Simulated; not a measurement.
## ThGeO₄ at a changed volume: O-17 NMR of the central transition

Cell: a refined structure from the COD, relaxed with PBE at fixed cell and then changed (volume scaled by 0.97).

Space group I4_1/amd:1 (No. 141); a = 7.1570, c = 6.4729 Å.

```csv
site,Wyckoff,site symmetry,x,y,z
Th,4a,-4m2,0.0000,0.0000,0.0000
Ge,4b,-4m2,0.0000,0.0000,0.5000
O,16h,.m.,0.0000,0.1835,0.3217
```

One atom of each set is listed; the run and its k-mesh use a cell of 12 atoms with edges of 6.01, 6.01, 6.01 Å.

Level of theory: DFT, PBE, plane waves and PAW, scalar-relativistic, 420 eV cutoff, Γ-centred 5×5×5 k-points, Fermi–Dirac smearing 0.02 eV.

O-17 has I = 5/2 and Q = -25.58 mb (Pyykkö 2018); at 14.1 T its Larmor frequency is ν₀ = 81.4 MHz. Only the quadrupole interaction is simulated: positions count from each site's isotropic chemical shift, and J coupling is left out, as are shift anisotropy and dipolar coupling, which fast spinning averages.

**Question.** Give C_Q, η, the quadrupolar product P_Q = |C_Q|(1 + η²/3)^½, the second-order isotropic shift and the breadth of the pattern (fast magic-angle spinning) for each O site.

**Answer.** 

```tsv
site	first shell	C_Q (MHz)	η	P_Q (MHz)	δ_QIS (ppm)	breadth (kHz)
O	1 Ge at 1.75 Å; also 2 Th at 2.31–2.46 Å	-5.26	0.08	5.26	-25.1	4.48
```

δ_QIS = −(ν_Q²/30ν₀²)[I(I+1) − 3/4](1 + η²/3) × 10⁶ ppm with ν_Q = 3|C_Q|/[2I(2I−1)]; it falls as 1/B₀² in ppm, and the breadth as 1/B₀ in kHz.

At O V_zz points along its bond to Ge (within 6°).

At this changed cell the PBE pressure is 11 GPa.

The run behind this (12 atoms in its input) took 22 s (wall time) on one thread of Arm Neoverse V1. Command: `dft run input.yaml --threads 1 --pin off --max-ram 3072MiB --backend cpu --events-out ev --progress --plain --runs-dir out`. The host was shared, and the program was a development build.
